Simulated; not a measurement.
# Single run: LiCl

Run with:

```bash
dft run input.yaml --threads 1 --pin off --max-ram 2560MiB --backend cpu --events-out ev --progress --plain --runs-dir out
```

input.yaml:

```yaml
crystal:
  lattice:
    - [-0.0303159, 2.74002056, 2.75001526]
    - [2.67503284, 0.04490251, 2.67479684]
    - [2.71817544, 2.70794474, 0.00175991]
  atom:
    - { symbol: Li, position: [0.961703, 0.014803, 0.992819] }
    - { symbol: Cl, position: [0.490275, 0.463425, 0.553585] }
kpoints:
  mp_grid: { grid: [6, 6, 6], shift: [0.0, 0.0, 0.0] }
magnetization:
  spin_polarized: false
scf:
  occupations: { method: fermi_dirac }
  max_iter: 50
hamiltonian:
  pseudopotentials: { kind: paw }
  xc: lda
basis:
  ecutwfc: 420
output:
  forces: true
  stress: true
  eigenvalues: true
```

Origin of the cell: a known structure type with other elements, at an estimated volume, so it need not be a known compound.

Output:

```
Error: YAML parse error: error: line 6 column 3: unknown field `atom`, expected one of checkpoint, saddle_side, structure_sha256, lattice, periodic, space_group, setting, atoms, reduce_to_primitive, conventional_axes, supercell, defects, symmetry, host
 --> <input>:6:3
  |
4 |     - [2.675033, 0.044903, 2.674797]
5 |     - [2.718175, 2.707945, 0.001760]
6 |   atom:
  |   ^ unknown field `atom`, expected one of checkpoint, saddle_side, structure_sha256, lattice, periodic, space_group, setting, atoms, reduce_to_primitive, conventional_axes, supercell, defects, symmetry, host
7 |     - { symbol: Li, position: [0.961703, 0.014803, 0.992819] }
8 |     - { symbol: Cl, position: [0.490275, 0.463425, 0.553585] }
  |
```

Task: Why did it fail?

Result: It holds a misspelt key: `crystal.atoms` typed as atom. The program refused the input.

Timing: the run behind this (2 atoms in its input) lasted 0.01 s of wall time on one thread of Arm Neoverse V2. The machine was shared, so the time is rough. The program was a development build.
